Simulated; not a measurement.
**Preparing CdSe (P6_3mc) as a host crystal**

Aim: the runs on the perfect crystal CdSe (P6_3mc) that a defect calculation needs first.

Calculated with an electronic-structure code; plane-wave PAW DFT, r2SCAN; relaxation of the host's cell and atoms; PAW set soft_1, in the first sound run; inputs show where later runs differ.

**1. The structure**

It takes space group P6_3mc (No. 186, hexagonal). The conventional cell has a = 4.300 Å, b = 4.300 Å, c = 7.000 Å, α = 90.00°, β = 90.00°, γ = 120.00°. Cd has 4 Se at 2.63 Å nearest. Nearest to Se lie 4 Cd at 2.63 Å. Farther neighbours and most contacts between anions are not listed.

**2. Host cell relaxation**

Lattice and positions are set free, within the symmetry that the program keeps.

cell/input.yaml

```yaml
crystal:
  lattice:
    - [4.3, 0.0, 0.0]
    - [-2.15, 3.7239092, 0.0]
    - [0.0, 0.0, 7.0]
  atoms:
    - { symbol: Cd, position: [0.333333, 0.666667, 0.0] }
    - { symbol: Cd, position: [0.666667, 0.333333, 0.5] }
    - { symbol: Se, position: [0.333333, 0.666667, 0.376] }
    - { symbol: Se, position: [0.666667, 0.333333, 0.876] }
basis:
  ecutwfc: 500
  xc_grid: 2
hamiltonian:
  xc: r2scan
  pseudopotentials: { kind: paw, paw: { folder: soft_1 } }
kpoints:
  mp_grid: { grid: [8, 8, 4] }
scf:
  occupations: { method: fixed }
  max_iter: 100
relax:
  f_tol: 0.005
  max_steps: 60
  cell: {}
output:
  forces: true
  stress: true
checkpoint:
  write: "../cell.run"
  compress: false
  write_wavefunctions: false
  write_every: 100000
```

On the command line:

```sh
> dft run input.yaml --threads 32 --pin off --max-ram 56524MiB --backend cuda --events-out ev --progress --plain --runs-dir out --max-vram 78GiB
```

Numbers of over 12 decimals in the logs are rounded to 6 here.

Log:

```text
Warning: the atoms were moved onto the symmetric positions of the space group found under crystal.symmetry.tolerance 1.0e-5 (fractional; no operation is sought that the atoms, as they stand in a round [...]
Engine: dft, aarch64-unknown-linux-gnu
[...]
Pseudopotential: Cd, paw, valence charge 20, recommended cutoff 500 eV (meta_gga), soft_1/Cd.paw
Pseudopotential: Se, paw, valence charge 16, recommended cutoff 500 eV (meta_gga), soft_1/Se.paw
Functional definition: r2SCAN
[...]
Crystal: 4 atoms, lattice volume = 112.090 Å³
Basis set: ecut = 500 eV, 2827 PW (Γ), exchange–correlation on 64×64×108 points (8 copies of the dense FFT grid, shifted against one another)
Bands: 44, of which v1, the nominal top of the filled ones, is band 36 counted from 1 (35 counted from 0)
[...]
Space group: P63mc (ITA 186), of the structure as read, at distance tolerance 4.8e-5 Å
k-points: 30 of 256 (time reversal used)
[...]
SCF 4 converged in 7 iterations: F = -27495.823122 eV  dr2 = 7.39e-12
relax step   4: F+E_penalty+E_count = -27495.82312156 eV  Δ(F+E_penalty+E_count) = -1.172e-3 eV  max|allowed force component| = 5.865e-4 eV/Å  Δτ_max = 0.0000 Å  P = -0.031 GPa  Ω = 115.532 Å³  stress [...]
basis re-selected at this cell: Δ(F+E_penalty+E_count) = -1.172e-3 eV, ΔP = +0.002 GPa vs the last step (what re-selecting the basis moved, of the pressure what is left beyond the Pulay correction tha [...]
SCF converged after 7 iterations
Free energy (F): -27495.823122 eV
[...]
Fermi energy:    6.629441 eV
--- Per-component energies (eV) ---
[...]
--- Forces (eV/Å), atoms counted from 1 ---
[...]
--- Stress (GPa, compression-positive) ---
       -0.031590      -0.000000       0.000000
        0.000000      -0.031590      -0.000000
        0.000000      -0.000000      -0.029233
  P = ⅓ Tr σ = -0.0308 GPa (-0.308 kbar)
--- Band table (eV; the first three rows and the last of 30) ---
[...]
--- Relaxed structure (3 steps of the walk, 3 accepted, 1 SCFs on fresh bases) ---
[...]
```

It took 2.5 s on 1 × NVIDIA GB200 with 32 threads of Arm Neoverse V2, shared host; peak memory 1.1 GiB; 9.2 s of CPU time.

Step by step:

```
step  energy less that of the first step (eV)  largest force component (eV/Å)  pressure (GPa)  volume (Å³)
   1                                   0.0000                          0.0087            1.63       112.09
   2                                  -0.0124                          0.0010           -0.61       116.88
   3                                  -0.0156                          0.0006           -0.03       115.53
  4*                                  -0.0168                          0.0006           -0.03       115.53
```

Relaxation steps marked * repeat the geometry before them on a plane-wave basis chosen anew for their cell, so energy and pressure can jump there.

```csv
"conventional cell, symmetrised",before,after,change
a (Å),4.300,4.341,+1.0 %
b (Å),4.300,4.341,+1.0 %
c (Å),7.000,7.080,+1.1 %
volume (Å³/atom),28.02,28.88,+3.1 %
```

The relaxed structure:

```xyz
4
Lattice="4.3409 0.0000 0.0000 -2.1704 3.7593 0.0000 0.0000 0.0000 7.0797" Properties=species:S:1:pos:R:3 pbc="T T T"
Cd    0.0000    2.5062    0.0004
Cd    2.1704    1.2531    3.5402
Se    0.0000    2.5062    2.6615
Se    2.1704    1.2531    6.2014
```

This step gave:

| Quantity | Value |
| --- | --- |
| pressure | -0.03080 GPa |

The relaxation ends with a largest force component of 5.9e-4 eV/Å and a pressure of -0.03 GPa.

**3. Dielectric tensors of the host**

The response to a uniform electric field gives the electronic dielectric tensor.

This step: plane-wave PAW DFPT, PBEsol; dielectric tensors, Born charges and zone-centre modes of the host; PAW set soft_1.

eps/input.yaml

```yaml
crystal:
  lattice:
    - [4.3408983867, 0.0, 0.0]
    - [-2.1704491933, 3.7593282781, 0.0]
    - [0.0, 0.0, 7.0796634709]
  atoms:
    - { symbol: Cd, position: [0.3333333333, 0.6666666667, 5.72239e-05] }
    - { symbol: Cd, position: [0.6666666667, 0.3333333333, 0.5000572239] }
    - { symbol: Se, position: [0.3333333333, 0.6666666667, 0.3759427761] }
    - { symbol: Se, position: [0.6666666667, 0.3333333333, 0.8759427761] }
basis:
  ecutwfc: 420
hamiltonian:
  xc: pbesol
  pseudopotentials: { kind: paw, paw: { folder: soft_1 }, xc_functional: pbe }
kpoints:
  mp_grid: { grid: [6, 6, 4] }
scf:
  occupations: { method: fixed }
  max_iter: 100
phonons:
  method: dfpt
  dielectric: true
  rigid_motions: translations
```

Log:

```text
[...]
Crystal: 4 atoms, lattice volume = 115.532 Å³
Basis set: ecut = 420 eV, 2273 PW (Γ), exchange–correlation on 60×60×96 points (8 copies of the dense FFT grid, shifted against one another)
Bands: 44, of which v1, the nominal top of the filled ones, is band 36 counted from 1 (35 counted from 0)
[...]
k-points: 47 of 144 (irreducible under 2 space group operations, time reversal used)
[...]
SCF iter   1: F=—  HF=-27220.045816 eV  |F-HF|=—  |Δ(HF+E_count)|=         —  Δρ=4.88e-2  dr2=2.84e0  ethr=3.10e-3  ⟨swp⟩=4.4  Hψ=6277  notcnv=0  defer=279
[...]
SCF iter   5: F=-27218.920525 eV  HF=-27218.920525 eV  |F-HF|=2.02e-8  |Δ(HF+E_count)|=   2.58e-7  Δρ=2.46e-6  dr2=1.19e-8  ethr=2.59e-10
SCF 1 converged in 5 iterations: F = -27218.920525 eV  dr2 = 1.19e-8
[...]
WARN: field response: inside a basis, on 14×14×8 points, no mesh in reach settles it: take ε∞, Z* and everything formed from them with what they may err, as stated (eps_inf_uncertainty, zstar_uncertai [...]
WARN: field response: ε∞ stands inside a basis, on 14×14×8 points; the force constants stand on the 6×6×4 k-mesh, whose period is 7.67 times the interband length at k = (0.0000, 0.0000, 0.0000), direc [...]
SCF converged after 11 iterations
Free energy (F): -27218.950213 eV
[...]
Fermi energy:    6.795689 eV
[...]
--- Band table (eV; the first three rows and the last of 47) ---
[...]
--- Phonons (Γ-DFPT): 4 representative perturbations + reference (Σ response iterations 23) ---
  k mesh reduced under 2 symmetry operations, with k and −k counted as one. Each operation leaves every solved perturbation unchanged. A smaller set is not considered because the run solves the response to a homogeneous field
  ASR residual: 1.229e-5 → 0.000e0 eV/Å²; symmetrization residual: 2.953e-9 eV/Å²
  ASR residual per site (eV/Å²): 9.10e-6 9.10e-6 1.23e-5 1.23e-5
  Γ frequencies (cm⁻¹): 0.00 0.00 0.00 35.46 35.46 118.72 156.64 161.06 161.06 163.00 163.00 176.09
  ε∞ (high-frequency dielectric tensor):
        8.024589     0.000000     0.000000
       -0.000000     8.024589     0.000000
        0.000000     0.000000     8.092318
  ε⁰ (static dielectric tensor: ions relaxed, cell fixed):
       11.427283     0.000000     0.000000
       -0.000000    11.427283     0.000000
        0.000000     0.000000    12.092609
  ε⁰ − ε∞ (ionic part):
        3.402694     0.000000     0.000000
        0.000000     3.402694     0.000000
        0.000000     0.000000     4.000291
  softest optical mode at Γ: 35.46 cm⁻¹; the repairs (sum rule, projections) moved no ω² at Γ by more than (0.21 cm⁻¹)²
  Born effective charges Z* (e; rows j = field, columns β = displacement):
    site 0:
         2.19236    0.00000    0.00000
         0.00000    2.19236    0.00000
        -0.00000    0.00000    2.31190
    site 1:
         2.19236    0.00000    0.00000
        -0.00000    2.19236    0.00000
        -0.00000    0.00000    2.31190
    site 2:
        -2.19236   -0.00000   -0.00000
        -0.00000   -2.19236   -0.00000
        -0.00000   -0.00000   -2.31190
    site 3:
        -2.19236   -0.00000    0.00000
        -0.00000   -2.19236   -0.00000
         0.00000   -0.00000   -2.31190
  Z* charge neutrality: 1.431e-2 e pre-enforcement
  solved inside a basis spanned on kpoints, on 14×14×8 k-points transformed towards the longest dipole, which do not settle them: ε∞ is read to err by 1.0e-1, Z* by 1.0e-1 e (field_mesh: kpoints solves on kpoints); Z* is corrected for what the basis lacks
  optical modes at Γ without the LO–TO term, one row a degenerate level:
      ω (cm⁻¹)  modes    IR ((D/Å)²/amu)
         35.46      2             0.0000
        118.72      1             0.0000
        156.64      1             5.3168
        161.06      2             9.5623
        163.00      2             0.0000
        176.09      1             0.0000
  optical modes at Γ + LO–TO along q̂ = [1.0000, 0.0000, 0.0000]:
      ω (cm⁻¹)  modes    IR ((D/Å)²/amu)
         35.46      2             0.0000
        118.72      1             0.0000
        156.64      1             5.3168
        161.06      1             4.7812
        163.00      2             0.0000
        176.09      1             0.0000
        192.20      1             4.7812
  optical modes at Γ + LO–TO along q̂ = [0.0000, 1.0000, 0.0000]:
      ω (cm⁻¹)  modes    IR ((D/Å)²/amu)
         35.46      2             0.0000
        118.72      1             0.0000
        156.64      1             5.3168
        161.06      1             4.7812
        163.00      2             0.0000
        176.09      1             0.0000
        192.20      1             4.7812
  optical modes at Γ + LO–TO along q̂ = [0.0000, 0.0000, 1.0000]:
      ω (cm⁻¹)  modes    IR ((D/Å)²/amu)
         35.46      2             0.0000
        118.72      1             0.0000
        161.06      2             9.5623
        163.00      2             0.0000
        176.09      1             0.0000
        191.48      1             5.3168
[...]
```

The job ended after 17 s (1 × NVIDIA GB200 with 32 threads; peak memory 5.4 GiB).

Electronic dielectric tensor:

```
8.02 0.00 0.00
0.00 8.02 0.00
0.00 0.00 8.09
```

Static dielectric tensor:

```
11.43  0.00  0.00
 0.00 11.43  0.00
 0.00  0.00 12.09
```

The principal values of the electronic dielectric tensor are 8.02, 8.02 and 8.09. The principal values of the static dielectric tensor are 11.43, 11.43 and 12.09.

**4. Primitive cell on a dense mesh**

A dense mesh gives the host's converged energy, against which the supercell's sampling is tested.

This step: plane-wave PAW DFT, r2SCAN; single point of the host's primitive cell on a dense mesh; PAW set soft_1.

dense/input.yaml

```yaml
crystal:
  lattice:
    - [4.3408983867, 0.0, 0.0]
    - [-2.1704491933, 3.7593282781, 0.0]
    - [0.0, 0.0, 7.0796634709]
  atoms:
    - { symbol: Cd, position: [0.3333333333, 0.6666666667, 5.72239e-05] }
    - { symbol: Cd, position: [0.6666666667, 0.3333333333, 0.5000572239] }
    - { symbol: Se, position: [0.3333333333, 0.6666666667, 0.3759427761] }
    - { symbol: Se, position: [0.6666666667, 0.3333333333, 0.8759427761] }
basis:
  ecutwfc: 500
  xc_grid: 2
hamiltonian:
  xc: r2scan
  pseudopotentials: { kind: paw, paw: { folder: soft_1 } }
kpoints:
  mp_grid: { grid: [8, 8, 4] }
scf:
  occupations: { method: fermi_dirac, width: 0.01 }
  max_iter: 80
```

Log:

```text
[...]
Crystal: 4 atoms, lattice volume = 115.532 Å³
Basis set: ecut = 500 eV, 2875 PW (Γ), exchange–correlation on 64×64×108 points (8 copies of the dense FFT grid, shifted against one another)
Bands: 41, of which v1, the nominal top of the filled ones, is band 36 counted from 1 (35 counted from 0)
[...]
k-points: 30 of 256 (time reversal used)
[...]
SCF iter   2: F=—  HF=-27495.862948 eV  |F-HF|=—  |Δ(HF+E_count)|=   7.36e-1  Δρ=2.04e-2  dr2=3.36e-1  dr2_τ=2.87e-2  ethr=3.10e-3  ⟨swp⟩=3.0  Hψ=2160  notcnv=0  defer=30
[...]
SCF iter   7: F=—  HF=-27495.823119 eV  |F-HF|=—  |Δ(HF+E_count)|=   1.40e-3  Δρ=4.62e-5  dr2=2.61e-6  dr2_τ=4.06e-8  ethr=9.57e-8  ⟨swp⟩=2.0  Hψ=1809  notcnv=0  defer=30
SCF iter   8: F=-27495.823122 eV  HF=-27495.823121 eV  |F-HF|=5.91e-8  |Δ(HF+E_count)|=   2.17e-6  Δρ=8.07e-6  dr2=9.30e-8  dr2_τ=3.31e-9  ethr=1.60e-10  ⟨swp⟩=2.0  Hψ=3450  notcnv=0
SCF 1 converged in 8 iterations: F = -27495.823122 eV  dr2 = 9.30e-8
[...]
SCF converged after 8 iterations
Free energy (F): -27495.823122 eV
[...]
Fermi energy:    7.181609 eV
[...]
```

Elapsed: 2 s, on 1 × NVIDIA GB200 with 32 threads; peak memory 0.97 GiB; 2.8 s of CPU time.

In the SCF lines HF is the Harris–Foulkes energy and dr2 the Hartree energy of the density residual, in eV; the loop may stop once dr2 is under the threshold and the program's other checks hold. Hψ counts applications of the Hamiltonian.

**5. Self-consistent run**

This step: plane-wave PAW DFT, r2SCAN; single point of the defect-free supercell, a test of its k-points; PAW set soft_1.

System of this step: CdSe (P6_3mc). The cell holds 72 atoms: 36 Cd and 36 Se. Cell: a = 13.023 Å, b = 13.023 Å, c = 14.159 Å, α = 90.0°, β = 90.0°, γ = 120.0°.

pristine.sampling/input.yaml

```yaml
crystal:
  lattice:
    - [13.02269516, 0.0, 0.0]
    - [-6.51134758, 11.2779848343, 0.0]
    - [0.0, 0.0, 14.1593269417]
  atoms:
    - { symbol: Cd, position: [0.1111111111, 0.2222222222, 2.8612e-05] }
    - { symbol: Cd, position: [0.2222222222, 0.1111111111, 0.250028612] }
    - { symbol: Se, position: [0.1111111111, 0.2222222222, 0.187971388] }
    - { symbol: Se, position: [0.2222222222, 0.1111111111, 0.437971388] }
    - { symbol: Cd, position: [0.1111111111, 0.2222222222, 0.500028612] }
    - { symbol: Cd, position: [0.2222222222, 0.1111111111, 0.7500286119] }
    - { symbol: Se, position: [0.1111111111, 0.2222222222, 0.687971388] }
    - { symbol: Se, position: [0.2222222222, 0.1111111111, 0.937971388] }
    - { symbol: Cd, position: [0.1111111111, 0.5555555556, 2.8612e-05] }
    - { symbol: Cd, position: [0.2222222222, 0.4444444444, 0.250028612] }
    - { symbol: Se, position: [0.1111111111, 0.5555555556, 0.187971388] }
    - { symbol: Se, position: [0.2222222222, 0.4444444444, 0.437971388] }
    - { symbol: Cd, position: [0.1111111111, 0.5555555556, 0.500028612] }
    - { symbol: Cd, position: [0.2222222222, 0.4444444444, 0.7500286119] }
    - { symbol: Se, position: [0.1111111111, 0.5555555556, 0.687971388] }
    - { symbol: Se, position: [0.2222222222, 0.4444444444, 0.937971388] }
    - { symbol: Cd, position: [0.1111111111, 0.8888888889, 2.8612e-05] }
    - { symbol: Cd, position: [0.2222222222, 0.7777777778, 0.250028612] }
    - { symbol: Se, position: [0.1111111111, 0.8888888889, 0.187971388] }
    - { symbol: Se, position: [0.2222222222, 0.7777777778, 0.437971388] }
    - { symbol: Cd, position: [0.1111111111, 0.8888888889, 0.500028612] }
    - { symbol: Cd, position: [0.2222222222, 0.7777777778, 0.7500286119] }
    - { symbol: Se, position: [0.1111111111, 0.8888888889, 0.687971388] }
    - { symbol: Se, position: [0.2222222222, 0.7777777778, 0.937971388] }
    - { symbol: Cd, position: [0.4444444444, 0.2222222222, 2.8612e-05] }
    - { symbol: Cd, position: [0.5555555556, 0.1111111111, 0.250028612] }
    - { symbol: Se, position: [0.4444444444, 0.2222222222, 0.187971388] }
    - { symbol: Se, position: [0.5555555556, 0.1111111111, 0.437971388] }
    - { symbol: Cd, position: [0.4444444444, 0.2222222222, 0.500028612] }
    - { symbol: Cd, position: [0.5555555556, 0.1111111111, 0.7500286119] }
    - { symbol: Se, position: [0.4444444444, 0.2222222222, 0.687971388] }
    - { symbol: Se, position: [0.5555555556, 0.1111111111, 0.937971388] }
    - { symbol: Cd, position: [0.4444444444, 0.5555555556, 2.8612e-05] }
    - { symbol: Cd, position: [0.5555555556, 0.4444444444, 0.250028612] }
    - { symbol: Se, position: [0.4444444444, 0.5555555556, 0.187971388] }
    - { symbol: Se, position: [0.5555555556, 0.4444444444, 0.437971388] }
    - { symbol: Cd, position: [0.4444444444, 0.5555555556, 0.500028612] }
    - { symbol: Cd, position: [0.5555555556, 0.4444444444, 0.7500286119] }
    - { symbol: Se, position: [0.4444444444, 0.5555555556, 0.687971388] }
    - { symbol: Se, position: [0.5555555556, 0.4444444444, 0.937971388] }
    - { symbol: Cd, position: [0.4444444444, 0.8888888889, 2.8612e-05] }
    - { symbol: Cd, position: [0.5555555556, 0.7777777778, 0.250028612] }
    - { symbol: Se, position: [0.4444444444, 0.8888888889, 0.187971388] }
    - { symbol: Se, position: [0.5555555556, 0.7777777778, 0.437971388] }
    - { symbol: Cd, position: [0.4444444444, 0.8888888889, 0.500028612] }
    - { symbol: Cd, position: [0.5555555556, 0.7777777778, 0.7500286119] }
    - { symbol: Se, position: [0.4444444444, 0.8888888889, 0.687971388] }
    - { symbol: Se, position: [0.5555555556, 0.7777777778, 0.937971388] }
    - { symbol: Cd, position: [0.7777777778, 0.2222222222, 2.8612e-05] }
    - { symbol: Cd, position: [0.8888888889, 0.1111111111, 0.250028612] }
    - { symbol: Se, position: [0.7777777778, 0.2222222222, 0.187971388] }
    - { symbol: Se, position: [0.8888888889, 0.1111111111, 0.437971388] }
    - { symbol: Cd, position: [0.7777777778, 0.2222222222, 0.500028612] }
    - { symbol: Cd, position: [0.8888888889, 0.1111111111, 0.7500286119] }
    - { symbol: Se, position: [0.7777777778, 0.2222222222, 0.687971388] }
    - { symbol: Se, position: [0.8888888889, 0.1111111111, 0.937971388] }
    - { symbol: Cd, position: [0.7777777778, 0.5555555556, 2.8612e-05] }
    - { symbol: Cd, position: [0.8888888889, 0.4444444444, 0.250028612] }
    - { symbol: Se, position: [0.7777777778, 0.5555555556, 0.187971388] }
    - { symbol: Se, position: [0.8888888889, 0.4444444444, 0.437971388] }
    - { symbol: Cd, position: [0.7777777778, 0.5555555556, 0.500028612] }
    - { symbol: Cd, position: [0.8888888889, 0.4444444444, 0.7500286119] }
    - { symbol: Se, position: [0.7777777778, 0.5555555556, 0.687971388] }
    - { symbol: Se, position: [0.8888888889, 0.4444444444, 0.937971388] }
    - { symbol: Cd, position: [0.7777777778, 0.8888888889, 2.8612e-05] }
    - { symbol: Cd, position: [0.8888888889, 0.7777777778, 0.250028612] }
    - { symbol: Se, position: [0.7777777778, 0.8888888889, 0.187971388] }
    - { symbol: Se, position: [0.8888888889, 0.7777777778, 0.437971388] }
    - { symbol: Cd, position: [0.7777777778, 0.8888888889, 0.500028612] }
    - { symbol: Cd, position: [0.8888888889, 0.7777777778, 0.7500286119] }
    - { symbol: Se, position: [0.7777777778, 0.8888888889, 0.687971388] }
    - { symbol: Se, position: [0.8888888889, 0.7777777778, 0.937971388] }
basis:
  ecutwfc: 500
  xc_grid: 2
hamiltonian:
  xc: r2scan
  pseudopotentials: { kind: paw, paw: { folder: soft_1 } }
kpoints:
  mp_grid: { grid: [1, 1, 1], shift: [0.25, 0.25, 0.25] }
scf:
  occupations: { method: fermi_dirac, width: 0.01 }
  max_iter: 80
```

Log:

```text
[...]
Crystal: 72 atoms, lattice volume = 2079.577 Å³
Basis set: ecut = 500 eV, 52785 PW (Γ), exchange–correlation on 192×192×216 points (8 copies of the dense FFT grid, shifted against one another)
Bands: 720, of which v1, the nominal top of the filled ones, is band 648 counted from 1 (647 counted from 0)
[...]
k-points: 1
[...]
SCF iter   2: F=—  HF=-494926.615308 eV  |F-HF|=—  |Δ(HF+E_count)|=    1.34e1  Δρ=2.05e-2  dr2=6.21e0  dr2_τ=5.13e-1  ethr=3.10e-3  ⟨swp⟩=3.0  Hψ=1157  notcnv=0  defer=68
[...]
SCF iter   8: F=—  HF=-494925.805735 eV  |F-HF|=—  |Δ(HF+E_count)|=   1.66e-2  Δρ=8.69e-6  dr2=1.99e-6  dr2_τ=7.34e-8  ethr=4.06e-9  ⟨swp⟩=2.0  Hψ=1156  notcnv=0  defer=68
SCF iter   9: F=-494925.805737 eV  HF=-494925.805737 eV  |F-HF|=4.54e-9  |Δ(HF+E_count)|=   1.81e-6  Δρ=2.04e-6  dr2=1.03e-7  dr2_τ=1.33e-9  ethr=7.72e-11  ⟨swp⟩=3.0  Hψ=1866  notcnv=0
SCF 1 converged in 9 iterations: F = -494925.805737 eV  dr2 = 1.03e-7
[...]
SCF converged after 9 iterations
Free energy (F): -494925.805737 eV
[...]
Fermi energy:    7.674396 eV
[...]
```

It took 3 s on 1 × NVIDIA GB200 with 32 threads; peak memory 1.6 GiB.

This step gave:

```
energy over dense mesh : -0.01374 eV/atom
```

(Continued in part 2 of 2.)

[Logs are printed without paths, hosts, clocks, repeated set-up lines and the standing remarks that a program may print on its own settings, such as how far it seeks lower states.]

[Hosts, paths, dates, database ids (printed as entryN), source tags and the programs' standing remarks are cut or masked in the printed files.]

[Runs of the host that timed out are not shown.]

[For some hosts the program warned that the k-mesh of the response run may be too coarse for force constants and the static dielectric constant; such warnings are not always shown.]
